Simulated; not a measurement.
# YbN: levels with and without spin–orbit coupling

```
CELL_PARAMETERS angstrom
0.00000 2.40047 2.40047
2.40047 0.00000 2.40047
2.40047 2.40047 0.00000
ATOMIC_POSITIONS crystal
Yb 0.00000 0.00000 0.00000
N 0.50000 0.50000 0.50000
```

Atoms are numbered in the order listed.

The cell was built from the rocksalt type and relaxed in the same program, and has space group Fm-3m; it needn't be a known or the stable phase.

Where the f shell is localised, expect the real compound to differ from this run without U.

All numbers are computed: DFT, PBE, all-electron LAPW, scalar-relativistic; DFT, PBE, all-electron LAPW, Dirac equation with spin-orbit coupling.

Settings: a Γ-centred 14×14×14 k mesh, Fermi–Dirac smearing of 0.08 eV, basis error target 0.25 meV/atom, no spin polarisation.

Levels between -6 and 4 eV, each run counted from its own valence-band top where it has a gap, else its Fermi level. Scalar levels are listed once for both spins; with the coupling every spinor state is counted. Levels near the edges of the range can cross them.

(1) At Γ (0.000, 0.000, 0.000) the scalar-relativistic levels are -1.41 (×3), -0.59, -0.42 (×3), 0.93 (×3), 3.97. What are they with spin–orbit coupling?

(2) At W (0.500, 0.250, 0.750) the scalar-relativistic levels are -2.51, -1.73 (×2), -0.53 (×2), -0.51 (×2), -0.49, -0.41, -0.28. What are they with spin–orbit coupling?

Answers

(1) -2.10 (×4), -1.72 (×2), -1.39 (×2), -0.62 (×4), -0.37 (×2), 0.78 (×4), 0.95 (×2), 3.87 (×2), 3.91 (×4).

(2) -2.64 (×2), -2.12 (×2), -1.72 (×2), -1.71 (×2), -1.63 (×2), -1.39 (×2), -0.37 (×2), -0.35 (×2), -0.33 (×2), -0.20 (×2).

Of two timed runs behind this (inputs of 2 atoms), the shorter needed 56 s of wall time and the longer 9.7 min, on one thread of Arm Neoverse V2 (where recorded). Some hosts were shared, so the times are rough. The program was a development build.
